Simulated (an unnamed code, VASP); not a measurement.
**ScAl3: VASP beside the unnamed code**

Contents of INCAR:

```
  PREC = Accurate
  ENCUT = 520
  EDIFF = 1E-6
  ISMEAR = 0
  SIGMA = 0.1
  LREAL = False
  LASPH = True
  NELM = 100
  ALGO = Fast
  ISIF = 2
  LWAVE = False
  LCHARG = False
  GGA = PE
  NBANDS = 18
```

Contents of KPOINTS:

```
regular mesh
0
Gamma
  6 6 4
```

The input POSCAR:

```
ScAl3
1.0
    4.1533624500      0.0000000000      0.0000000000
   -2.0766812200      3.5969173900      0.0000000000
    0.0000000000      0.0000000000      5.0621087200
Sc Al
1 3
Direct
    0.3333333300      0.6666666700      0.1470804700
    0.4820595600      0.5179404400      0.7628967000
    0.4820595600      0.9641191300      0.7628967000
    0.0358808700      0.5179404400      0.7628967000
```

Input for the unnamed code:

```yaml
crystal:
  lattice:
    - [4.15336245, 0.0, 0.0]
    - [-2.07668122, 3.59691739, 0.0]
    - [0.0, 0.0, 5.06210872]
  atoms:
    - { symbol: Sc, position: [0.33333333, 0.66666667, 0.14708047] }
    - { symbol: Al, position: [0.48205956, 0.51794044, 0.7628967] }
    - { symbol: Al, position: [0.48205956, 0.96411913, 0.7628967] }
    - { symbol: Al, position: [0.03588087, 0.51794044, 0.7628967] }
basis:
  ecutwfc: 420
kpoints:
  mp_grid: { grid: [6, 6, 4] }
hamiltonian:
  xc: pbe
scf:
  occupations: { method: gaussian, width: 0.1 }
  lower_state_search: "off"
output:
  forces: true
  stress: true
  eigenvalues: true
```

Alike in both runs: task single point; functional PBE; k mesh 6 × 6 × 4; occupations gaussian, width 0.1 eV; no spin polarisation.

```csv
,VASP,unnamed code
version,VASP 6.6.1,unnamed code
potentials or method,"VASP PAW PBE potentials, release 64 (Sc_sv, Al)","scalar-relativistic, plane waves, PAW"
plane-wave cutoff (eV),520,420
valence electrons in the cell,20,20
```

|  | VASP | unnamed code | unnamed code less VASP |
| --- | --- | --- | --- |
| gap on the k mesh at the Fermi level (eV) | none | none | - |
| rms of the force components (eV/Å) | 10.013 | 9.994 | -0.0187 |

Atom by atom the forces differ by 0.039 eV/Å (rms over components). A gap of «none» marks a metal or a gap that the smearing closes.

Caveats: forces of over 1 eV/Å show positions far from the minimum, so gaps and moduli don't describe the material at rest.

Cost of the runs:

- unnamed code: 12 s of wall time on 1 thread of an Intel Xeon at 2.5 GHz (Skylake/Cascade Lake), started by `dft run input.yaml --threads 1 --pin off --max-ram 2560MiB --backend cpu --events-out ev --progress --plain --runs-dir out`.

Each time is that of a single run on a shared host, so it is rough. A time includes anything else that the run computed. The unnamed code was a development build. These times show the scale of the cost.
